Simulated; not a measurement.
Theory: DFT PBE, scalar-relativistic, plane waves, PAW. All cells share a 420 eV cutoff and Γ-centred k meshes spaced at most about 0.3 Å⁻¹ (about 0.25 or finer for metals, 2π included). Spin is collinear in cells that carry moments; the others ran without spin or lost their moments.

All energies are static (0 K, no zero-point motion).

Question: Order these relaxed structures of Ca3Zr2N by energy, lowest first, with the energy over the lowest of them.
A.
(parallel moments up to 0.2 μB)
```
CELL_PARAMETERS angstrom
3.38439 0.00000 0.00000
0.00000 3.38439 0.00000
0.00000 0.00000 13.06872
ATOMIC_POSITIONS crystal
Ca 0.50000 0.00000 0.37601
Ca 0.00000 0.50000 0.62399
Ca 0.00000 0.00000 0.00000
Zr 0.50000 0.00000 0.81841
Zr 0.00000 0.50000 0.18159
N 0.50000 0.50000 0.00000
```

B.
(no moments)
```
CELL_PARAMETERS angstrom
3.08879 0.00000 0.00000
0.00000 3.08879 0.00000
0.00000 0.00000 14.56382
ATOMIC_POSITIONS crystal
Ca 0.00000 0.00000 0.90984
Ca 0.00000 0.00000 0.09016
Ca 0.00000 0.00000 0.50000
Zr 0.50000 0.50000 0.31086
Zr 0.50000 0.50000 0.68914
N 0.50000 0.50000 0.00000
```

Answer: B (0 meV/atom), A (223 meV/atom). Forms: B P4/mmm; A P-4m2. Counting Ca or Zr atoms around N (for each partner element, those within 1.25 times its shortest distance or 1.15 times the sum of covalent radii, where it is the nearest in units of that sum or under 1.3; a plus sign parts groups by distance over the sum of covalent radii): B has N 8; A has N 4+4. Both come from invented guesses. The lowest form computed isn't among them: it has space group P-3m1 (No. 164), 25.0 Å³/atom and lies 176 meV/atom below the best shown. Even the lowest of the cells shown lies +0.14 eV/atom against the elements.

A magnetic state wasn't ruled out in cells without spin, among them P4/mmm. The magnetic state reached may not be the lowest. Cells relaxed within their symmetry can be saddle points. Some candidate types were left out of the draw beforehand, so a known form may be missing.
